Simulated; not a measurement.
# Phases of InSb at 41 GPa

Structure types of InSb are relaxed in primitive cells with their symmetry kept at 41 GPa, on PAW files; LAPW relaxes the small cells further and takes the PAW cell for the others (marked *). The enthalpy is E + pV at zero temperature, without zero-point motion. Only the types listed were tried, and differences under about 5 meV/atom are mesh noise. The real phase may be another.

All numbers are PBE results (scalar-relativistic) from the program, with Fermi–Dirac smearing of 0.05 eV, no spin polarisation. Methods: LAPW: all electrons, basis error target 0.5 meV/atom; PAW: frozen-core files, cutoff 420 eV.

k meshes: rocksalt 13×13×13, CsCl 13×13×13, zincblende 12×12×12, wurtzite 9×9×5, NiAs 10×10×6.

Spin–orbit coupling is left out, which matters for the heavy atoms.

Problem. Which type is lowest in enthalpy, and by how much?

Solution. CsCl, 269 meV/atom below rocksalt. The whole table:

| start type | ends as | a, b, c (Å) | V (Å³/atom) | H − H(lowest), LAPW (meV/atom) | same, PAW |
| --- | --- | --- | --- | --- | --- |
| rocksalt | rocksalt, Fm-3m | 5.457, 5.457, 5.457 | 20.32 | 269.4 | 269.2 |
| CsCl | CsCl, Pm-3m | 3.368, 3.368, 3.368 | 19.10 | 0.0 | 0.0 |
| zincblende | zincblende, F-43m | 5.779, 5.779, 5.779 | 24.13 | 1380.0 | 1379.5 |
| wurtzite* | distorted wurtzite, P6_3mc | 3.905, 3.905, 7.204 | 23.78 | 1375.8 | 1375.4 |
| NiAs* | distorted NiAs, P6_3/mmc | 3.531, 3.531, 7.424 | 20.04 | 274.5 | 274.4 |

Problem. Split the lead of CsCl over rocksalt into energy and pV.

Solution. For rocksalt less CsCl: ΔE = -43.0 meV/atom, and p·ΔV = 41 GPa × +1.2209 Å³ × 6.242 meV/(GPa·Å³) = +312.4 meV/atom, together 269.4 meV/atom. CsCl wins by its smaller volume, against the internal energy.

Time and hardware: 10 timed runs behind this (inputs of 2 to 4 atoms) took 7.8 to 81 s of wall time each (median 32 s), on one thread of Intel Xeon 6975P-C (Granite Rapids). Launch command: `dft run input.yaml --threads 1 --pin off --max-ram 3584MiB --backend cpu --events-out ev --progress --plain --runs-dir out`. The hosts were shared with other jobs. The program was a development build.
